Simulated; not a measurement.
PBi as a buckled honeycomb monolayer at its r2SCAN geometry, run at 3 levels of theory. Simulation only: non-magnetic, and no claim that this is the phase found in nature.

The LDA input:
```yaml
crystal:
  lattice:
    - [3.8522708562, 0.0, 0.0]
    - [-1.9261354281, 3.3361644237, 0.0]
    - [0.0, 0.0, 26.585660647]
  atoms:
    - { symbol: P, position: [0.3333333333, 0.6666666667, 0.3184278846] }
    - { symbol: Bi, position: [0.6666666667, 0.3333333333, 0.3734048506] }
  periodic: [true, true, false]
kpoints:
  mp_grid: { grid: [12, 12, 1] }
  band_path:
    path: [[0.0, 0.0, 0.0], [0.5, 0.0, 0.0], [0.3333333333, 0.3333333333, 0.0]]
    npoints: 1
hamiltonian:
  xc: lda
scf:
  occupations: { method: fixed }
  n_extra_bands: 4
output:
  forces: true
  stress: true
  eigenvalues: true
  write_density: true
  write_potential: true
  elf: true
  volumetric_format: npy
```

Main results, then, where recorded, the levels near the gap in eV from the Fermi energy (columns number the bands from 0), one row a point of the path (Γ, M, K):
```
Crystal: 2 atoms, lattice volume = 341.674 Å³
Symmetry: 6 space group operations
Space group: P3m1 (ITA 156)
```
```
Basis set: ecut = 420 eV, 6689 PW (Γ)
Bands: 14, of which v1, the nominal top of the filled ones, is band 10 counted from 1 (9 counted from 0)
k-points: 19 of 144 (time reversal used)
Free energy (F): -12811.057965 eV
Fermi energy:    -5.444500 eV
--- Forces (eV/Å), atoms counted from 1 ---
  atom   1  P       0.00000      0.00000      0.13238
  atom   2  Bi      0.00000      0.00000    -0.13163
--- 2D stress c σ (N/m, compression-positive) ---
       -1.096364       0.000000       0.000000
        0.000000      -1.096364       0.000000
        0.000000       0.000000       0.000000
  P = ½ c Tr σ = -1.0964 N/m
```
```tsv
band_5	band_6	band_7	band_8	band_9	band_10	band_11	band_12
-12.768	-6.944	-0.360	0.000	0.000	1.397	3.588	3.588
-10.658	-8.587	-3.057	-1.583	-1.330	1.791	3.066	4.320
-10.060	-8.971	-3.752	-1.741	-1.676	1.921	3.778	4.462
```

LDA gives a direct gap of 1.40 eV at Γ.

**Question.** In the first input these blocks are replaced (the band path and keys that only write files left aside):
```yaml
hamiltonian:
  xc: pbe
scf:
  occupations: { method: fixed }
  n_extra_bands: 8
magnetization:
  noncollinear: true
  spin_orbit: true
```
What comes out?

**Answer.**
```
Basis set: ecut = 420 eV, 6689 PW (Γ)
Bands: 28, of which v1, the nominal top of the filled ones, is band 20 counted from 1 (19 counted from 0)
k-points: 19 of 144 (time reversal used)
Free energy (F): -13193.515775 eV
Fermi energy:    -5.006860 eV
--- Forces (eV/Å), atoms counted from 1 ---
  atom   1  P       0.00000      0.00000    -0.28494
  atom   2  Bi      0.00000      0.00000      0.28495
--- 2D stress c σ (N/m, compression-positive) ---
        0.733774       0.000000       0.000000
        0.000000       0.733774       0.000000
        0.000000       0.000000       0.000000
  P = ½ c Tr σ = 0.7338 N/m
```
```tsv
band_10	band_11	band_12	band_13	band_14	band_15	band_16	band_17	band_18	band_19	band_20	band_21	band_22	band_23	band_24	band_25
-12.801	-12.801	-7.055	-7.055	-1.045	-1.045	-0.217	-0.217	0.000	0.000	1.272	1.272	2.858	2.858	4.044	4.044
-10.642	-10.642	-8.738	-8.738	-3.393	-3.393	-1.924	-1.924	-1.327	-1.327	1.638	1.638	2.906	2.906	4.237	4.237
-9.946	-9.943	-9.283	-9.148	-4.363	-3.614	-2.524	-1.791	-1.742	-1.606	1.571	2.030	3.245	3.902	4.348	4.439
```
PBE+SOC gives an indirect gap of 1.21 eV, from Γ to Γ–M (0.67 of the way from Γ); the least direct gap is 1.27 eV at Γ. With the atoms held, the mean in-plane stress is +0.73 N/m (compression positive).

**Question.** In the first input these blocks are replaced (the band path and keys that only write files left aside):
```yaml
kpoints:
  mp_grid: { grid: [6, 6, 1] }
hamiltonian:
  xc: hse06
scf:
  occupations: { method: fixed }
  n_extra_bands: 8
magnetization:
  noncollinear: true
  spin_orbit: true
output:
  eigenvalues: true
```
What comes out?

**Answer.**
```
Basis set: ecut = 420 eV, 6689 PW (Γ)
Bands: 28, of which v1, the nominal top of the filled ones, is band 20 counted from 1 (19 counted from 0)
k-points: 7 of 36 (time reversal used)
Exchange kernel: α = 0.2500, screened, ω = 0.2079 Å⁻¹, Wigner–Seitz truncation, v(0) = 1046.6615 eV·Å³, q-mesh 6×6×1
hybrid outer 1: dexx = +5.451e-3 eV, tail = 9.78e-6 eV
hybrid outer 2: dexx = +1.696e-7 eV, tail = 1.26e-7 eV, Δε = 7.30e-4 eV
Free energy (F): -13168.237011 eV
Fermi energy:    -5.347959 eV
```
```tsv
band_10	band_11	band_12	band_13	band_14	band_15	band_16	band_17	band_18	band_19	band_20	band_21	band_22	band_23	band_24	band_25
-14.127	-14.127	-7.789	-7.789	-1.200	-1.200	-0.237	-0.237	0.000	0.000	1.834	1.834	3.476	3.476	4.464	4.464
-11.687	-11.687	-9.667	-9.667	-3.775	-3.775	-2.160	-2.160	-1.475	-1.475	2.163	2.163	3.510	3.510	4.989	4.989
-10.794	-10.788	-10.380	-10.239	-4.830	-4.002	-2.849	-1.996	-1.994	-1.809	2.092	2.575	3.945	4.596	5.125	5.202
```
The HSE06+SOC gap is indirect, 1.69 eV (Γ to Γ–M (0.67 of the way from Γ)), below the direct gap of 1.83 eV at Γ.

The hybrids run on coarser meshes, which limits their stresses and small splittings of levels.

Totals of different functionals, or with and without spin-orbit coupling, can't be compared.

Only the levels marked +SOC include spin-orbit coupling.

The meshes of the hybrids are coarse, so their gaps aren't converged to the digits shown.

For some runs the program warns that the potential is rough where the density is thin, which bears on empty states near the vacuum.

Time and hardware: 6 timed runs behind this (inputs of 2 atoms) took 5.4 to 73 s of wall time each (median 7.9 s), on 2 threads of AMD EPYC 7R13 (Zen 3), plus one NVIDIA H100 GPU for 4 of the runs. Among them: LDA single point, 5.4 s on 2 threads; PBE band structure, 6.3 s on 2 threads; PBE relaxation, 7.3 s on one NVIDIA H100 GPU, with 2 threads; r2SCAN relaxation, 11 s on one NVIDIA H100 GPU, with 2 threads. Each time covers all that its run computed. The hosts were shared with other jobs. The program was a development build.
